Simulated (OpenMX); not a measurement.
Here is an OpenMX 3.8.5 calculation.

The input HgO.dat:

```
System.CurrrentDirectory             ./
System.Name                          HgO
DATA.PATH                            ./DFT_DATA13
level.of.stdout                      1
level.of.fileout                     0
Species.Number                       2
<Definition.of.Atomic.Species
  Hg  Hg8.0-s3p2d2f1         Hg_PBE13
  O   O6.0-s2p2d1            O_PBE13
Definition.of.Atomic.Species>

Atoms.Number                         2
Atoms.SpeciesAndCoordinates.Unit     FRAC
<Atoms.SpeciesAndCoordinates
    1  Hg    0.0000000000    0.0000000000    0.0000000000   9.000  9.000     0.00    0.00    0.00    0.00  0  off
    2  O     0.5000000000    0.5000000000    0.5000000000   3.000  3.000     0.00    0.00    0.00    0.00  0  off
Atoms.SpeciesAndCoordinates>

Atoms.UnitVectors.Unit               Ang
<Atoms.UnitVectors
     3.2459684100    0.0000000000    0.0000000000
     0.0000000000    3.2459684100    0.0000000000
     0.0000000000    0.0000000000    3.2459684100
Atoms.UnitVectors>

scf.XcType                           GGA-PBE
scf.SpinPolarization                 nc
scf.SpinOrbit.Coupling               on
scf.ElectronicTemperature            580.226
scf.energycutoff                     500.0
scf.maxIter                          100
scf.EigenvalueSolver                 band
scf.Kgrid                            5 5 5
scf.Mixing.Type                      rmm-diisk
scf.Init.Mixing.Weight               0.05
scf.Min.Mixing.Weight                0.001
scf.Max.Mixing.Weight                0.3
scf.Mixing.History                   25
scf.Mixing.StartPulay                8
scf.criterion                        1.0e-7
MD.Type                              nomd
Band.dispersion                      on
Band.Nkpath                          6
<Band.kpath
    8   0.000000  0.000000  0.000000    0.000000  0.500000  0.000000  G X
    8   0.000000  0.500000  0.000000    0.500000  0.500000  0.000000  X M
   11   0.500000  0.500000  0.000000    0.000000  0.000000  0.000000  M G
   14   0.000000  0.000000  0.000000    0.500000  0.500000  0.500000  G R
   11   0.500000  0.500000  0.500000    0.000000  0.500000  0.000000  R X
    8   0.500000  0.500000  0.000000    0.500000  0.500000  0.500000  M R
Band.kpath>
```

Potentials or basis: OpenMX 2013 PBE set, Hg8.0-s3p2d2f1, O6.0-s2p2d1, grid cutoff 500 Ry.

Run with:

```console
$ openmx HgO.dat -nt 1 > HgO.std
```

(1) Predict the Mulliken charges.

(2) Predict the net moment.

(3) Predict the band gap along the path.

Results:

(1) Hg +0.32; O -0.32 e.

(2) 0.00 μB per cell.

(3) none (metal or under the smearing width).

Caveat: the k mesh is coarse (spacing up to 0.39 Å⁻¹), so the values aren't converged; the basis of atomic orbitals isn't converged, which shifts pressures, moduli and gaps.

Time and hardware: the PBE band structure with spin-orbit coupling behind this (2 atoms in its input) needed 6.7 min of wall time on one thread of Arm Neoverse V1. The host was shared, so the time is rough.
